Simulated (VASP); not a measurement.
# KMgF₃: anharmonic free energy by thermodynamic integration

KMgF₃, Pm-3m (no. 221), 40 atoms in the cell. PBE, thermodynamic integration from the harmonic crystal; PAW potentials K_pv, Mg, F (PBE set).

Temperature (K): 1050; Time per coupling point (ps): 60; Force field (from an earlier run): trained on the fly.

## Input

INCAR.step1:
```
  PREC = Normal
  ENCUT = 450
  ISYM = 0
  ISMEAR = 0
  SIGMA = 0.05
  LWAVE = False
  LCHARG = False
  ML_LMLFF = True
  ML_MODE = run
  NWRITE = 0
  IBRION = 0
  ISIF = 2
  TEBEG = 1050
  POTIM = 2.0
  RANDOM_SEED = 797085 0 0
  MDALGO = 4
  NHC_PERIOD = 40
  NHC_NCHAINS = 3
  SCALEE = 0.019855
  NSW = 30000
  ML_OUTBLOCK = 10
```

INCAR.step2, as INCAR.step1 but for:
```
- RANDOM_SEED = 797085 0 0
- SCALEE = 0.019855
+ RANDOM_SEED = 635351 0 0
+ SCALEE = 0.101667
```

INCAR.step3 to INCAR.step8 change the same tags again: RANDOM_SEED = 90266 0 0, 834233 0 0, 801400 0 0, 653200 0 0, 275105 0 0, 619609 0 0; SCALEE = 0.237234, 0.408283, 0.591717, 0.762766, 0.898333, 0.980145.

KPOINTS:
```
k-points
0
Gamma
  1 1 1
```

POSCAR:
```
KMgF3
   1.00000000000000
     7.9718000000000000    0.0000000000000000    0.0000000000000000
     0.0000000000000000    7.9718000000000000    0.0000000000000000
     0.0000000000000000    0.0000000000000000    7.9718000000000000
  K               Mg              F
     8     8    24
Direct
     0.4400431248315878    0.2566515843804968    0.1503339735925580
     0.4400430176993276    0.2566510477341725    0.6503337482176665
     0.4400426577596493    0.7566509068239812    0.1503332825458849
     0.4400420558105561    0.7566510226296139    0.6503345577206946
     0.9400425162361165    0.2566508874870266    0.1503340084206626
     0.9400422634390987    0.2566504470543925    0.6503346745191992
     0.9400435140089588    0.7566500684060939    0.1503339290852508
     0.9400429507856813    0.7566509291125864    0.6503347185490502
     0.1900433849355395    0.0066510507692561    0.9003338551693663
     0.1900422847637988    0.0066509449999657    0.4003343294929721
     0.1900415627590841    0.5066509460566402    0.9003338050448182
     0.1900431697165172    0.5066503428218863    0.4003343610001989
     0.6900417535811018    0.0066505522428332    0.9003346575733945
     0.6900418717841443    0.0066502704615992    0.4003341174105271
     0.6900427053928885    0.5066510388784361    0.9003344465530085
     0.6900423045200187    0.5066507420936389    0.4003337320667357
     0.1900412639461972    0.0066512190186513    0.1503339575287387
     0.1900437883602528    0.0066511397061536    0.6503341495454089
     0.1900433227468515    0.5066514605523057    0.1503347258065079
     0.1900415403544996    0.5066508439789333    0.6503350290983088
     0.6900441937430184    0.0066460638861043    0.1503340479118654
     0.6900415826452762    0.0066536079805460    0.6503349560997613
     0.6900411256864462    0.5066539850014621    0.1503344250736968
     0.6900437558156745    0.5066476656193591    0.6503342833976905
     0.1900403640757335    0.2566515920622253    0.9003348862524960
     0.1900429990889015    0.2566506614594434    0.4003331090366987
     0.1900441647527585    0.7566497510522394    0.9003332286502124
     0.1900417734580191    0.7566510050138054    0.4003347989482939
     0.6900447714067361    0.2566509560066619    0.9003371049263154
     0.6900422293381336    0.2566505284249954    0.4003300547028301
     0.6900408813835042    0.7566505847431507    0.9003309580842311
     0.6900440542915279    0.7566508737057818    0.4003376381721812
     0.4400426502507658    0.0066521543528556    0.9003354323108875
     0.4400420500798620    0.0066503059484810    0.4003328278673423
     0.4400425103186271    0.5066478965634530    0.9003334709287376
     0.4400429833782090    0.5066516998106324    0.4003353937802386
     0.9400424344159473    0.0066486313018615    0.9003326781949033
     0.9400439561276497    0.0066508773440354    0.4003355047367125
     0.9400417883717052    0.5066521511161056    0.9003349391016477
     0.9400428646819717    0.5066496579529287    0.4003333134295073
```

Commands (each step's output is kept before the next begins):
```
cat potpaw_PBE.64/K_pv/POTCAR potpaw_PBE.64/Mg/POTCAR potpaw_PBE.64/F/POTCAR > POTCAR
cp ../ML_FF ML_FF
cp ../DYNMATFULL DYNMATFULL
cp ../POSCAR.min POSCAR
cp INCAR.step1 INCAR
mpirun -np 8 vasp_gam > vasp.out
cp ../POSCAR.min POSCAR
cp INCAR.step2 INCAR
mpirun -np 8 vasp_gam > vasp.out
cp ../POSCAR.min POSCAR
cp INCAR.step3 INCAR
mpirun -np 8 vasp_gam > vasp.out
cp ../POSCAR.min POSCAR
cp INCAR.step4 INCAR
mpirun -np 8 vasp_gam > vasp.out
cp ../POSCAR.min POSCAR
cp INCAR.step5 INCAR
mpirun -np 8 vasp_gam > vasp.out
cp ../POSCAR.min POSCAR
cp INCAR.step6 INCAR
mpirun -np 8 vasp_gam > vasp.out
cp ../POSCAR.min POSCAR
cp INCAR.step7 INCAR
mpirun -np 8 vasp_gam > vasp.out
cp ../POSCAR.min POSCAR
cp INCAR.step8 INCAR
mpirun -np 8 vasp_gam > vasp.out
```

## Result

- Anharmonic free energy (meV/atom): 5.9
- Standard error (meV/atom): 0.1
- Harmonic free energy, classical (meV/atom): -291
- Sampled time (ps): 480.0

Integrand over the coupling parameter:

| Lambda | Weight | Integrand (meV/atom) | Standard error |
|---|---|---|---|
| 0.0199 | 0.0506 | 14.71 | 0.56 |
| 0.1017 | 0.1112 | 14.12 | 0.25 |
| 0.2372 | 0.1569 | 9.80 | 0.21 |
| 0.4083 | 0.1813 | 6.41 | 0.22 |
| 0.5917 | 0.1813 | 3.71 | 0.26 |
| 0.7628 | 0.1569 | 1.77 | 0.20 |
| 0.8983 | 0.1112 | 0.24 | 0.09 |
| 0.9801 | 0.0506 | -0.93 | 0.29 |

Limits: ML_FF is the force field of an earlier training run on this subject; POSCAR.min is its relaxed minimum; DYNMATFULL holds the modes at that minimum; forces come from a force field fitted to DFT on this subject alone.

VASP 6.6.1 took 329 s on 8 cores (Intel Xeon 6975P-C (Granite Rapids)), a shared host.
